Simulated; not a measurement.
## HgP (zincblende structure)

Method: r²SCAN, scalar-relativistic; no spin polarisation; PAW, 500 eV, Γ-centred 10×10×10 mesh, 0.05 eV Gaussian smearing; PAW files: the program's generated set soft_2.

Space group F-43m (No. 216). a = 5.823 Å, b = 5.823 Å, c = 5.823 Å, α = 90.00°, β = 90.00°, γ = 90.00°
```
atom  site  symmetry       x       y       z
  Hg    4a      -43m  0.0000  0.0000  0.0000
   P    4d      -43m  0.2500  0.2500  0.7500
```

The cell came from substitution into a structure type; no database entry of this phase was matched, which doesn't show that none exists.

The cell is relaxed to zero pressure at this level.

The run used a cell of 2 atoms; the mesh refers to it.

* Volume: 24.68 Å³/atom
* Band gap: zero (metallic)
* Density of states at the Fermi level: 0.69 states/(eV·atom)
* Bader charges: Hg 0.17; P -0.17 e
* Formation energy from the elements (0 K, uncorrected): 0.43 eV/atom (unstable against the elements)
* Bulk modulus (Birch–Murnaghan): 64 GPa
* Pressure derivative B0′: 5.0

With 25 valence electrons in the calculation's cell and no magnetic order, the bands, two electrons each, can't all be full or empty: band theory demands a metal.

Spin–orbit coupling, which matters for such heavy elements, is left out. Spin polarisation wasn't tried.

Timing: 6 of the runs behind this (r2SCAN single point; inputs of 2 atoms) took 4.7 to 28 s of wall time each (median 6 s), on 2 threads of Arm Neoverse V2. Launch command: `dft run input.yaml --threads 2 --pin off --max-ram 2662MiB --backend cpu --events-out ev --progress --plain --runs-dir out`. The hosts were shared, and the program was a development build.
